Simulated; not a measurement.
Structure: an ordered 8-atom cell of Sc3BN4 on the wurtzite lattice (P3m1) (no longer in that coordination), at its r2SCAN minimum. Space group P3m1 (No. 156), trigonal; conventional cell a = 3.388 Å, c = 10.091 Å, 12.54 Å³ an atom. B has 4 N at 1.42–2.01 Å; Sc has 4 N at 2.07–2.09 Å; Sc has 5 N at 2.02–2.40 Å; Sc has 4 N at 2.08–2.12 Å; N has 1 B at 1.42 Å and 3 Sc at 2.02 Å; N has 4 Sc at 2.08–2.09 Å; N has 4 Sc at 2.07–2.11 Å; N has 3 B at 2.01 Å and 2 Sc at 2.12–2.40 Å.

The questions ask for values computed with an electronic-structure code on this geometry. Simulation only: spin-unpolarised, and no claim that this is the phase found in nature.

Q: Is there a gap with r2SCAN, and of what kind?

A: r2SCAN gives an indirect gap of 2.09 eV, from H to Γ; the least direct gap is 2.42 eV at Γ.

Q: What does PBE give for the gap (12×12×4 mesh)?

A: With PBE the valence top lies at H and the conduction bottom at Γ, 1.83 eV higher; the smallest vertical gap, at Γ, is 2.21 eV. The gap differs by -0.26 eV from r2SCAN's.

Q: What does HSE06 give for the gap (6×6×2 mesh)?

A: The HSE06 gap is indirect, 2.85 eV (L to Γ), below the direct gap of 3.05 eV at Γ. The gap differs by +0.76 eV from r2SCAN's.

Q: How does the gap change from r2SCAN to PBE0 (6×6×2)?

A: With PBE0 the valence top lies at L and the conduction bottom at Γ, 3.56 eV higher; the smallest vertical gap, at Γ, is 3.74 eV. The gap differs by +1.47 eV from r2SCAN's.

Q: Roughly how does the cost of the PBE0 run (6×6×2) compare with r2SCAN's (12×12×4)?

A: About 7 times as much (2.4 core-minutes against 21 core-seconds, on 4 threads of AMD EPYC 9B45 (Zen 5) (shared host)).

Q: What are ε∞ and the Born charges with r2SCAN?

A: The electronic dielectric tensor ε∞ is 6.74 along x and y, 6.00 along z. Born charges, averaged over directions: B +2.80, Sc +3.11 to +3.41, N -3.21 to -3.00 e.

The meshes of the hybrids are coarse, so their gaps aren't converged to the digits shown.
